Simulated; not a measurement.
Crystal: CuO.

```
CELL_PARAMETERS angstrom
3.42205 0.00000 0.00000
0.00000 3.42205 0.00000
0.00000 0.00000 4.26046
ATOMIC_POSITIONS crystal
Cu 0.00000 0.50000 0.00000
Cu 0.50000 0.00000 0.50000
O 0.00000 0.00000 0.25000
O 0.00000 0.00000 0.75000
```

Measurements of this composition are mostly on another form, of space group No. 15.

| Property | Result |
| --- | --- |
| Program | unnamed code |
| Task | relaxation of cell and atoms |
| Functional | PBE |
| Potentials or basis | built-in PAW |
| Cutoff | 420 eV (not typed: the program's choice for these potentials) |
| k mesh | 8 × 8 × 6 |
| Occupations | fermi-dirac, width 0.05 eV |
| Spin | no spin polarisation |

At the start: volume 12.47 Å³/atom.

Q: Where does the relaxation end?

A: It ends after 14 steps and the volume is 11.19 Å³/atom (-10.3 %); space group P4_2/mmc (No. 131, to 0.05 Å).

The path:
```csv
step,energy change (eV),largest force (eV/Å),volume (Å³)
1,0.0000,0.0000,49.89
2,-0.5391,0.0000,49.44
3,-1.0664,0.0000,46.39
4,-1.3075,0.0000,45.81
5,-1.3822,0.0000,44.17
6,-1.3822,0.0000,44.61
7,-1.3824,0.0000,44.59
8,-1.4617,0.0000,44.59
9,-1.4839,0.0000,44.69
10,-1.4865,0.0000,44.78
11,-1.4865,0.0000,44.76
12,-1.4885,0.0000,44.76
13,-1.4886,0.0000,44.76
14,-1.4885,0.0000,44.76
```

Final structure:
```xyz
4
Lattice="2.9461 0.0000 0.0000 0.0000 2.9461 0.0000 0.0000 0.0000 5.1566" Properties=species:S:1:pos:R:3 pbc="T T T"
Cu    0.0000    1.4731    0.0000
Cu    1.4731    0.0000    2.5783
O     0.0000    0.0000    1.2892
O     0.0000    0.0000    3.8675
```

Caveat: the plane-wave basis is chosen anew once the cell has moved, so the energies of steps on either side of that aren't comparable; the pressure holds a Pulay correction of +0.6 GPa for the finite cutoff; the run has no spin polarisation.

The PBE cell relaxation behind this (4 atoms in its input) took 30 s of wall time on 2 threads of Arm Neoverse V2, with a peak memory of 0.33 GiB. Command: `dft run input.yaml --threads 2 --pin off --max-ram 5632MiB --backend cpu --events-out ev --progress --plain --runs-dir out`. The host was shared, and the program was a development build.
